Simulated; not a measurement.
Structures of Si3P: which is lowest?

Plane-wave DFT with scalar-relativistic PAW potentials, cutoff 420 eV, Γ-centred meshes chosen by cell and gap, Gaussian smearing with energies taken to zero width. Every cell was relaxed (cell and atoms) in a run of its own, within the symmetry of its start. Functional: PBE.

Relaxed structures (starts from databases or built by putting these elements on another compound's sites):
A. P4/mmm, 4 atoms in the computed cell, a = 4.328 Å, c = 3.091 Å; sites (symmetry × multiplicity) Si 4/mmm × 1 + mmm. × 2, P 4/mmm × 1; start: built
B. Pm-3n, 8 atoms in the computed cell, a = 4.928 Å; sites (symmetry × multiplicity) Si -4m.2 × 6, P m-3. × 2; start: built
C. P-1, 8 atoms in the computed cell, a = 3.643 Å, b = 4.381 Å, c = 8.326 Å, α = 98.1°, β = 93.9°, γ = 92.8°; sites (symmetry × multiplicity) Si -1 × 1 + -1 × 1 + 1 × 2 + 1 × 2, P 1 × 2; start: built
D. Pm-3m, 4 atoms in the computed cell, a = 3.886 Å; sites (symmetry × multiplicity) Si 4/mm.m × 3, P m-3m × 1; start: built

Question: Rank them by energy. Could pressure change the order?

Answer:
| structure | group | E − E(lowest) (meV/atom) | V (Å³/atom) | gap on mesh (eV) |
| --- | --- | --- | --- | --- |
| C | P-1 | 0.0 | 16.38 | 0.00 |
| A | P4/mmm | 280 | 14.48 | 0.00 |
| D | Pm-3m | 357 | 14.67 | 0.00 |
| B | Pm-3n | 411 | 14.96 | 0.00 |

C is lowest, 280 meV/atom under A. A is denser by 1.90 Å³/atom, so pressure favours it: ΔE/ΔV, with ΔE in eV and 1 eV/Å³ = 160.2 GPa, gives about 24 GPa for equal enthalpy if both cells were rigid; at such pressures compression changes ΔV much, so this is a scale only. Other structures may lie lower than all of these, and vibrations aren't counted.

Cost: 4 timed runs behind this (PBE cell relaxation; inputs of 4 to 8 atoms) took 16 s to 6.2 min of wall time each, on one thread of Arm Neoverse V2. Launch command: `dft run input.yaml --threads 1 --pin off --max-ram 2560MiB --backend cpu --events-out ev --progress --plain --runs-dir out`. The hosts were shared, so the times are rough. The program was a development build.
